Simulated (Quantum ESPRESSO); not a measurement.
# GdO (P-6m2) in Quantum ESPRESSO: a series of runs

One crystal, GdO, is run at these levels: PBEsol+U; tasks: single point.

Everything below comes from runs of Quantum ESPRESSO 7.5. Logs are shortened: lines on timing, memory, paths and dates and some standing lists are left out, and cuts for length are marked.

**1. The structure**

It takes space group P-6m2 (No. 187, hexagonal). The conventional cell has a = 3.113 Å, b = 3.113 Å, c = 3.038 Å, α = 90.00°, β = 90.00°, γ = 120.00°. Around Gd (site symmetry -6m2) lie 6 O at 2.35 Å. O (site symmetry -6m2) has 6 Gd at 2.35 Å as nearest neighbours.

The cell comes from a database or a generator and needn't be the stable form of this composition.

**2. Single point, PBEsol+U, collinear spin, antiferromagnetic start**

pw.in reads:

```
&CONTROL
  calculation = 'scf'
  prefix = 'pwscf'
  outdir = './tmp'
  pseudo_dir = './pseudo'
  tprnfor = .true.
  tstress = .true.
  disk_io = 'nowf'
/
&SYSTEM
  ibrav = 0
  nat = 4
  ntyp = 4
  ecutwfc = 55
  ecutrho = 440
  nbnd = 36
  input_dft = 'pbesol'
  occupations = 'smearing'
  smearing = 'gaussian'
  degauss = 0.00367493
  nspin = 2
  starting_magnetization(1) = 0.3889
  starting_magnetization(2) = 0
  starting_magnetization(3) = -0.3889
  starting_magnetization(4) = -0
/
&ELECTRONS
  conv_thr = 1.6d-07
  electron_maxstep = 100
  mixing_beta = 0.7
  mixing_ndim = 20
/
ATOMIC_SPECIES
Gd1  157.2500 Gd.paw.z_18.atompaw.wentzcovitch.v1.2.upf
O1    15.9990 O.pbe-n-kjpaw_psl.0.1.UPF
Gd2  157.2500 Gd.paw.z_18.atompaw.wentzcovitch.v1.2.upf
O2    15.9990 O.pbe-n-kjpaw_psl.0.1.UPF
CELL_PARAMETERS angstrom
   3.1132995800    0.0000000000    0.0000000000
  -1.5566497900    2.6961965200    3.0384261400
   1.5566497900   -2.6961965200    3.0384261400
ATOMIC_POSITIONS crystal
Gd1    0.0000000000    0.0000000000    0.0000000000
O1     0.6666666667    0.4166666667    0.0833333333
Gd2    0.0000000000    0.5000000000    0.5000000000
O2     0.6666666667    0.9166666667    0.5833333333
K_POINTS automatic
5 5 5 0 0 0
HUBBARD {atomic}
U Gd1-4f 5.0
U Gd2-4f 5.0
```

Potentials or basis: SSSP 1.3 efficiency PBE.

The run is started by

```bash
$ OMP_NUM_THREADS=1 mpirun -n 2 pw.x -nk 2 -in pw.in > pw.out
```

pw.out:

```text
This program is part of the open-source Quantum ESPRESSO suite
     for quantum simulation of materials; please cite
         "P. Giannozzi et al., J. Phys.:Condens. Matter 21 395502 (2009);
         "P. Giannozzi et al., J. Phys.:Condens. Matter 29 465901 (2017);
         "P. Giannozzi et al., J. Chem. Phys. 152 154105 (2020);
     in publications or presentations arising from this work. More details at

     file Gd.paw.z_18.atompaw.wentzcovitch.v1.2.upf: wavefunction(s)  6S 0P 5D 0D 4F 0F renormalized
     file O.pbe-n-kjpaw_psl.0.1.UPF: wavefunction(s)  2P renormalized
     file Gd.paw.z_18.atompaw.wentzcovitch.v1.2.upf: wavefunction(s)  6S 0P 5D 0D 4F 0F renormalized
     file O.pbe-n-kjpaw_psl.0.1.UPF: wavefunction(s)  2P renormalized

     IMPORTANT: XC functional enforced from input :
     Exchange-correlation= PBESOL
                           (   1   4  10   8   0   0   0)
     Any further DFT definition will be discarded
     Please, verify this is what you really want

     Message from routine setup:
[... 7 lines left out ...]
     --------------------
     sticks:   dense  smooth     PW     G-vecs:    dense   smooth      PW
     Sum        1585     789    241                53647    18967    3181

     Using Slab Decomposition

     bravais-lattice index     =            0
     lattice parameter (alat)  =       5.8833  a.u.
     unit-cell volume          =     344.2292 (a.u.)^3
     number of atoms/cell      =            4
     number of atomic types    =            4
     number of electrons       =        48.00
     number of Kohn-Sham states=           36
     kinetic-energy cutoff     =      55.0000  Ry
     charge density cutoff     =     440.0000  Ry
     scf convergence threshold =      1.6E-07
     mixing beta               =       0.7000
     number of iterations used =           20  plain     mixing
     Exchange-correlation= PBESOL
                           (   1   4  10   8   0   0   0)
     Hubbard projectors: atomic
     Hubbard parameters of DFT+U (Dudarev formulation) in eV:
     U(Gd1-4f) =  5.0000
     U(Gd2-4f) =  5.0000

     Internal variables: lda_plus_u =T, lda_plus_u_kind = 0

     Internal variables: orbital_resolved =F, hub_pot_fix =F, apply_U = F

     celldm(1)=   5.883284  celldm(2)=   0.000000  celldm(3)=   0.000000
     celldm(4)=   0.000000  celldm(5)=   0.000000  celldm(6)=   0.000000

     crystal axes: (cart. coord. in units of alat)
               a(1) = (   1.000000   0.000000   0.000000 )
               a(2) = (  -0.500000   0.866025   0.975950 )
               a(3) = (   0.500000  -0.866025   0.975950 )

     reciprocal axes: (cart. coord. in units 2 pi/alat)
               b(1) = (  1.000000  0.577350  0.000000 )
               b(2) = ( -0.000000  0.577350  0.512321 )
               b(3) = (  0.000000 -0.577350  0.512321 )

     PseudoPot. # 1 for Gd read from file:
     Gd.paw.z_18.atompaw.wentzcovitch.v1.2.upf
     Pseudo is Projector augmented-wave + core cor, Zval = 18.0
     Generated using ATOMPAW code
     Shape of augmentation charge: BESSEL
     Using radial grid of 1110 points,  8 beta functions with:
                l(1) =   0
                l(2) =   0
                l(3) =   1
                l(4) =   1
                l(5) =   2
                l(6) =   2
                l(7) =   3
                l(8) =   3
     Q(r) pseudized with 0 coefficients

     PseudoPot. # 2 for O  read from file:
     O.pbe-n-kjpaw_psl.0.1.UPF
     Pseudo is Projector augmented-wave + core cor, Zval =  6.0
     Generated using "atomic" code by A. Dal Corso  v.5.0.99 svn rev. 10869
     Shape of augmentation charge: BESSEL
     Using radial grid of 1095 points,  4 beta functions with:
                l(1) =   0
                l(2) =   0
                l(3) =   1
                l(4) =   1
     Q(r) pseudized with 0 coefficients

     PseudoPot. # 3 for Gd read from file:
     Gd.paw.z_18.atompaw.wentzcovitch.v1.2.upf
     Pseudo is Projector augmented-wave + core cor, Zval = 18.0
     Generated using ATOMPAW code
     Shape of augmentation charge: BESSEL
     Using radial grid of 1110 points,  8 beta functions with:
                l(1) =   0
                l(2) =   0
                l(3) =   1
                l(4) =   1
                l(5) =   2
                l(6) =   2
                l(7) =   3
                l(8) =   3
     Q(r) pseudized with 0 coefficients

     PseudoPot. # 4 for O  read from file:
     O.pbe-n-kjpaw_psl.0.1.UPF
     Pseudo is Projector augmented-wave + core cor, Zval =  6.0
     Generated using "atomic" code by A. Dal Corso  v.5.0.99 svn rev. 10869
     Shape of augmentation charge: BESSEL
     Using radial grid of 1095 points,  4 beta functions with:
                l(1) =   0
                l(2) =   0
                l(3) =   1
                l(4) =   1
     Q(r) pseudized with 0 coefficients
[... 85 lines left out ...]
     Atomic magnetic moment for atom   1 =   7.00000
[... 91 lines left out ...]
      -0.000  0.000 -0.000 -0.000  0.000  1.000  0.000
      -0.000 -0.000  0.000  0.504  0.864 -0.000  0.000
       0.998  0.000 -0.065  0.000  0.000  0.000 -0.000
     occupation matrix ns (before diag.):
[... 55 lines left out ...]
      -0.000  0.060 -0.000  0.000  0.000 -0.000 -0.998
      -0.000  0.000 -0.000  0.000 -0.000 -1.000  0.000
      -0.000  0.000  0.000  0.504  0.864  0.000  0.000
       0.998  0.000 -0.065  0.000  0.000 -0.000  0.000
     occupation matrix ns (before diag.):
       0.999  0.000  0.000  0.000 -0.000  0.000 -0.000
       0.000  1.000 -0.000 -0.000 -0.000 -0.000 -0.000
       0.000 -0.000  0.999 -0.000 -0.000  0.000  0.000
       0.000 -0.000 -0.000  1.000 -0.000 -0.000 -0.000
      -0.000 -0.000 -0.000 -0.000  1.000 -0.000  0.000
       0.000 -0.000  0.000 -0.000 -0.000  1.000  0.000
      -0.000 -0.000  0.000 -0.000  0.000  0.000  0.999

     Number of occupied Hubbard levels =   14.1484

 ------ SPIN UP ------------

          k = 0.0000 0.0000 0.0000 (  2371 PWs)   bands (ev):

   -25.5171 -22.3532  -3.5125  -3.5111  -2.3978  -0.9552  -0.5896  -0.4729
     0.0810   0.2447  12.4367  12.5119  12.5824  12.6083  12.6086  12.6292
    12.6716  13.3072  13.7077  14.0283  14.5848  14.5849  15.7009  17.5656
    20.6562  21.1243  22.4209  22.7455  22.7935  22.8814  22.9423  22.9495
    22.9994  23.4820  23.9701  24.0752
[... 235 lines left out ...]
   -25.4926 -22.3658  -4.3608  -3.8511  -2.4352  -1.7235  -0.9762   0.0513
     1.3102   2.0323  12.1236  12.2733  12.4154  12.4837  12.5748  12.6457
    12.6484  13.1900  13.5164  14.5590  14.5941  14.8263  15.1992  18.8378
    20.3850  22.0472  22.4193  22.5238  22.7589  22.8314  22.9095  23.1146
    23.4194  23.5908  23.7583  24.3684

          k =-0.2000-0.1155-0.2049 (  2374 PWs)   bands (ev):

   -25.4529 -22.3087  -3.8213  -3.4989  -3.0815  -1.8769  -0.9596  -0.6610
     0.9775   1.6423  12.2390  12.2965  12.4579  12.5190  12.5848  12.6244
    12.6804  13.1787  13.8797  13.9816  14.6722  14.8808  14.9607  19.4567
    20.8490  21.8148  22.5150  22.6709  22.8138  22.8553  22.9223  22.9667
    23.4037  23.8171  24.1937  24.4343
[... 51 lines left out ...]
   -25.3704 -22.2204  -4.3680  -3.7026  -3.1120  -1.7826  -1.0409  -0.7575
     0.8583   1.4966  12.1810  12.3440  12.4559  12.5051  12.5826  12.6519
    12.7083  12.8923  13.0769  14.1248  14.6199  14.8737  14.9413  19.2985
    20.4100  22.3901  22.5971  22.6442  22.7941  22.8574  22.9498  23.0219
    23.7434  24.0846  24.9630  25.8266

 ------ SPIN DOWN ----------

          k = 0.0000 0.0000 0.0000 (  2371 PWs)   bands (ev):

   -25.5167 -22.3535  -3.5122  -3.5109  -2.3975  -0.9553  -0.5899  -0.4729
     0.0806   0.2446  12.4369  12.5122  12.5826  12.6086  12.6089  12.6294
    12.6719  13.3073  13.7078  14.0283  14.5848  14.5849  15.7009  17.5657
    20.6563  21.1241  22.4208  22.7452  22.7933  22.8811  22.9421  22.9493
    22.9991  23.4819  23.9701  24.0751
[... 235 lines left out ...]
   -25.4923 -22.3662  -4.3606  -3.8509  -2.4348  -1.7235  -0.9764   0.0510
     1.3101   2.0323  12.1238  12.2735  12.4156  12.4840  12.5750  12.6460
    12.6487  13.1902  13.5164  14.5588  14.5942  14.8264  15.1992  18.8380
    20.3847  22.0471  22.4193  22.5236  22.7587  22.8312  22.9092  23.1143
    23.4193  23.5908  23.7583  24.3687

          k =-0.2000-0.1155-0.2049 (  2374 PWs)   bands (ev):

   -25.4525 -22.3091  -3.8211  -3.4986  -3.0812  -1.8770  -0.9599  -0.6613
     0.9774   1.6422  12.2392  12.2967  12.4582  12.5192  12.5851  12.6247
    12.6807  13.1788  13.8798  13.9817  14.6723  14.8808  14.9606  19.4568
    20.8490  21.8147  22.5148  22.6707  22.8135  22.8551  22.9221  22.9665
    23.4036  23.8171  24.1938  24.4342
[... 51 lines left out ...]
   -25.3700 -22.2207  -4.3677  -3.7025  -3.1117  -1.7826  -1.0411  -0.7577
     0.8584   1.4964  12.1812  12.3442  12.4561  12.5054  12.5828  12.6521
    12.7086  12.8924  13.0771  14.1247  14.6199  14.8736  14.9414  19.2986
    20.4100  22.3900  22.5968  22.6440  22.7939  22.8572  22.9495  23.0217
    23.7434  24.0846  24.9630  25.8264

     the Fermi energy is    20.2174 ev

!    total energy              =   -1435.51623476 Ry
     total all-electron energy =     -1653.210020 Ry
     estimated scf accuracy    <       0.00000004 Ry
     smearing contrib. (-TS)   =      -0.00000013 Ry
     internal energy E=F+TS    =   -1435.51623464 Ry

     The total energy is F=E-TS. E is the sum of the following terms:
     one-electron contribution =    -120.57583520 Ry
     hartree contribution      =     107.31597445 Ry
     xc contribution           =     -62.38216513 Ry
     ewald contribution        =    -425.19368723 Ry
     Hubbard energy            =       0.02931518 Ry
     one-center paw contrib.   =    -934.70983671 Ry

     total magnetization       =     0.00 Bohr mag/cell
     absolute magnetization    =    14.82 Bohr mag/cell

     convergence has been achieved in  12 iterations

     Forces acting on atoms (cartesian axes, Ry/au):

     atom    1 type  1   force =     0.00000000    0.00213772    0.00009251
     atom    2 type  2   force =     0.00000000   -0.00189281   -0.00002240
     atom    3 type  3   force =     0.00000000    0.00164553   -0.00006226
     atom    4 type  4   force =     0.00000000   -0.00189044   -0.00000785

     Total force =     0.003801     Total SCF correction =     0.000658
     SCF correction compared to forces is large: reduce conv_thr to get better values

     Computing stress (Cartesian axis) and pressure

          total   stress  (Ry/bohr**3)                   (kbar)     P=      283.70
   0.00196909  -0.00000000   0.00000000          289.66       -0.00        0.00
   0.00000000   0.00209443  -0.00000001            0.00      308.10       -0.00
   0.00000000  -0.00000001   0.00172213            0.00       -0.00      253.33

=------------------------------------------------------------------------------=
   JOB DONE.
=------------------------------------------------------------------------------=
```

Wall time 1.8 min (2 MPI ranks of Arm Neoverse V2, shared host); peak memory 0.88 GiB.

What came out:

```yaml
Free_energy: -19531.1934 eV
Pressure: 28.4 GPa
Largest_force: 0.055 eV/Å
Band_gap_on_the_k_mesh: 0.26 eV
Net_moment: 0.00 μB per cell
Absolute_moment: 14.82 μB per cell
Site_moments: Gd +6.94, -6.94; O -0.00 μB
Valence_electrons_inside_the_program's_atomic_spheres: Gd 14.13; O 6.31
```

Forces in eV/Å, atoms in the order of the input:
```
Gd   0.000  0.055  0.002
O    0.000 -0.049 -0.001
Gd   0.000  0.042 -0.002
O    0.000 -0.049  0.000
```

Eigenvalues of the final occupation matrices:
```tsv
site	spin	trace	eigenvalues
Gd1 1 4f	1	7.00	1.00 1.00 1.00 1.00 1.00 1.00 1.00
Gd1 1 4f	2	0.08	0.01 0.01 0.01 0.01 0.01 0.01 0.02
Gd2 3 4f	1	0.08	0.01 0.01 0.01 0.01 0.01 0.01 0.02
Gd2 3 4f	2	7.00	1.00 1.00 1.00 1.00 1.00 1.00 1.00
```

Caveat: the k mesh is coarse (spacing up to 0.47 Å⁻¹), so the values aren't converged; the potentials were made for another functional, which shifts forces and pressure; the pressure on the cell as given is tens of GPa; spin-orbit coupling is left out, which moves the levels of the heavy elements; an odd mesh through Γ misses points on the zone boundary, where band edges often lie.

**3. Single point, PBEsol+U, collinear spin, antiferromagnetic start**

pw.in: that of step 2 with these lines changed.

```diff
@@ -7,3 +7,3 @@
   tstress = .true.
-  disk_io = 'nowf'
+  disk_io = 'low'
 /
@@ -11,2 +11,3 @@
   ibrav = 0
+  celldm(1) = 8
   nat = 4
@@ -37,6 +38,6 @@
 O2    15.9990 O.pbe-n-kjpaw_psl.0.1.UPF
-CELL_PARAMETERS angstrom
-   3.1132995800    0.0000000000    0.0000000000
-  -1.5566497900    2.6961965200    3.0384261400
-   1.5566497900   -2.6961965200    3.0384261400
+CELL_PARAMETERS alat
+  0.7354104437641   0.0000000000000   0.0000000000000
+ -0.3677052218820   0.6368841251211   0.7177241568130
+  0.3677052218820  -0.6368841251211   0.7177241568130
 ATOMIC_POSITIONS crystal
@@ -49,3 +50,3 @@
 HUBBARD {atomic}
-U Gd1-4f 5.0
-U Gd2-4f 5.0
+U Gd1-4f 6.0
+U Gd2-4f 6.0
```

pp_density.in reads:

```
&INPUTPP
  prefix = 'pwscf'
  outdir = './tmp'
  filplot = 'density.dat'
  plot_num = 0
/
&PLOT
  nfile = 1
  filepp(1) = 'density.dat'
  iflag = 3
  output_format = 6
  fileout = 'density.cube'
/
```

pp_potential.in reads:

```
&INPUTPP
  prefix = 'pwscf'
  outdir = './tmp'
  filplot = 'potential.dat'
  plot_num = 11
/
&PLOT
  nfile = 1
  filepp(1) = 'potential.dat'
  iflag = 3
  output_format = 6
  fileout = 'potential.cube'
/
```

pp_spin.in reads:

```
&INPUTPP
  prefix = 'pwscf'
  outdir = './tmp'
  filplot = 'spin.dat'
  plot_num = 6
/
&PLOT
  nfile = 1
  filepp(1) = 'spin.dat'
  iflag = 3
  output_format = 6
  fileout = 'spin.cube'
/
```

Potentials or basis: SSSP 1.3 efficiency PBE.

The run is started by

```bash
$ OMP_NUM_THREADS=1 mpirun -n 2 pw.x -nk 2 -in pw.in > pw.out
$ OMP_NUM_THREADS=1 mpirun -n 1 pp.x -in pp_density.in > pp_density.out
$ OMP_NUM_THREADS=1 mpirun -n 1 pp.x -in pp_potential.in > pp_potential.out
$ OMP_NUM_THREADS=1 mpirun -n 1 pp.x -in pp_spin.in > pp_spin.out
```

Run time: 2 min. Hardware: 2 MPI ranks of Arm Neoverse V2, shared host; peak memory 0.88 GiB.

It converged, with:

- Free energy: -19531.1192 eV
- Pressure: 29.3 GPa
- Largest force: 0.051 eV/Å
- Band gap on the k mesh: 0.25 eV
- Net moment: 0.00 μB per cell
- Absolute moment: 14.84 μB per cell
- Site moments: Gd +6.95, -6.95; O +0.00, -0.00 μB
- Valence electrons inside the program's atomic spheres: Gd 14.13; O 6.31

Forces on the atoms (eV/Å):
```
Gd   0.000  0.047  0.002
O    0.000 -0.049  0.000
Gd   0.000  0.051 -0.002
O    0.000 -0.049  0.000
```

Stress tensor (GPa, compression positive):
```
29.83  0.00  0.00
 0.00 31.73  0.00
 0.00  0.00 26.31
```

Levels at points of the mesh, in eV from the valence-band top:
Spin up:
```csv
k point,band 20,band 21,band 22,band 23,band 24,band 25,band 26,band 27,band 28,band 29
"(0.00, 0.00, 0.00)",-6.11,-5.53,-5.52,-4.40,-2.54,0.58,1.06,2.58,3.06,3.09
```
Spin down:
```tsv
k point	band 22	band 23	band 24	band 25	band 26	band 27
(0.00, 0.00, 0.00)	-5.52	-4.40	-2.54	0.58	1.06	2.58
```

Eigenvalues of the final occupation matrices:
```
    site  spin  trace                         eigenvalues
Gd1 1 4f     1   7.00  1.00 1.00 1.00 1.00 1.00 1.00 1.00
Gd1 1 4f     2   0.07  0.01 0.01 0.01 0.01 0.01 0.01 0.01
Gd2 3 4f     1   0.07  0.01 0.01 0.01 0.01 0.01 0.01 0.01
Gd2 3 4f     2   7.00  1.00 1.00 1.00 1.00 1.00 1.00 1.00
```

Caveat: the k mesh is coarse (spacing up to 0.47 Å⁻¹), so the values aren't converged; the potentials were made for another functional, which shifts forces and pressure; the pressure on the cell as given is tens of GPa; spin-orbit coupling is left out, which moves the levels of the heavy elements; an odd mesh through Γ misses points on the zone boundary, where band edges often lie.

**4. Single point, PBEsol+U, collinear spin, antiferromagnetic start**

pw.in: that of step 3 with these lines changed.

```diff
@@ -7,3 +7,3 @@
   tstress = .true.
-  disk_io = 'low'
+  disk_io = 'nowf'
 /
@@ -11,3 +11,2 @@
   ibrav = 0
-  celldm(1) = 8
   nat = 4
@@ -38,6 +37,6 @@
 O2    15.9990 O.pbe-n-kjpaw_psl.0.1.UPF
-CELL_PARAMETERS alat
-  0.7354104437641   0.0000000000000   0.0000000000000
- -0.3677052218820   0.6368841251211   0.7177241568130
-  0.3677052218820  -0.6368841251211   0.7177241568130
+CELL_PARAMETERS angstrom
+   3.1132995800    0.0000000000    0.0000000000
+  -1.5566497900    2.6961965200    3.0384261400
+   1.5566497900   -2.6961965200    3.0384261400
 ATOMIC_POSITIONS crystal
@@ -50,3 +49,3 @@
 HUBBARD {atomic}
-U Gd1-4f 6.0
-U Gd2-4f 6.0
+U Gd1-4f 8.0
+U Gd2-4f 8.0
```

The run is started by

```bash
$ OMP_NUM_THREADS=1 mpirun -n 2 pw.x -nk 2 -in pw.in > pw.out
```

Wall time 1.7 min (2 MPI ranks of Arm Neoverse V2, shared host); peak memory 0.88 GiB.

It converged, with:

| Item | Value |
| --- | --- |
| Free energy | -19530.9977 eV |
| Pressure | 30.3 GPa |
| Largest force | 0.049 eV/Å |
| Band gap on the k mesh | 0.23 eV |
| Net moment | 0.00 μB per cell |
| Absolute moment | 14.87 μB per cell |
| Site moments | Gd +6.96, -6.96; O +0.00, -0.00 μB |
| Valence electrons inside the program's atomic spheres | Gd 14.13; O 6.31 |

Forces on the atoms (eV/Å):
```
Gd   0.000  0.047 -0.001
O    0.000 -0.048 -0.002
Gd   0.000  0.049  0.003
O    0.000 -0.048 -0.001
```

Stress tensor (GPa, compression positive):
```
30.79  0.00  0.00
 0.00 32.77  0.00
 0.00  0.00 27.45
```

Levels at points of the mesh, in eV from the valence-band top:
Spin up:
```tsv
k point	band 20	band 21	band 22	band 23	band 24	band 25	band 26	band 27	band 28	band 29
(0.00, 0.00, 0.00)	-6.16	-5.55	-5.55	-4.43	-2.57	0.59	1.09	2.81	3.50	3.61
```
Spin down:
```
           k point  band 21  band 22  band 23  band 24  band 25  band 26  band 27  band 28
(0.00, 0.00, 0.00)    -5.55    -5.55    -4.43    -2.57     0.59     1.09     2.81     3.50
```

Eigenvalues of the final occupation matrices:
| site | spin | trace | eigenvalues |
| --- | --- | --- | --- |
| Gd1 1 4f | 1 | 7.00 | 1.00 1.00 1.00 1.00 1.00 1.00 1.00 |
| Gd1 1 4f | 2 | 0.05 | 0.00 0.01 0.01 0.01 0.01 0.01 0.01 |
| Gd2 3 4f | 1 | 0.05 | 0.00 0.01 0.01 0.01 0.01 0.01 0.01 |
| Gd2 3 4f | 2 | 7.00 | 1.00 1.00 1.00 1.00 1.00 1.00 1.00 |

Caveat: the k mesh is coarse (spacing up to 0.47 Å⁻¹), so the values aren't converged; the potentials were made for another functional, which shifts forces and pressure; the pressure on the cell as given is tens of GPa; spin-orbit coupling is left out, which moves the levels of the heavy elements; an odd mesh through Γ misses points on the zone boundary, where band edges often lie.

**5. Overview**

```csv
U,gap on the mesh (eV),pressure (GPa),moment (μB),largest force (eV/Å)
Gd f U = 5 eV,0.26,28.4,0.00,0.06
Gd f U = 6 eV,0.25,29.3,0.00,0.05
Gd f U = 8 eV,0.23,30.3,0.00,0.05
```

Alike in all rows: task single point; level PBEsol+U; potentials or basis SSSP 1.3 efficiency PBE; spin collinear, antiferromagnetic start; cell as given; k mesh 5 × 5 × 5; cutoff (eV) 748; smearing gaussian 0.05 eV; the mesh is coarse, so values aren't converged.

Caveats: all runs use coarse meshes; the potentials were made for another functional, which shifts forces and pressure; the pressure on the cell as given is tens of GPa; spin-orbit coupling is left out, which moves the levels of the heavy elements; an odd mesh through Γ misses points on the zone boundary, where band edges often lie.

Absolute energies hang on the potentials; compare differences alone.
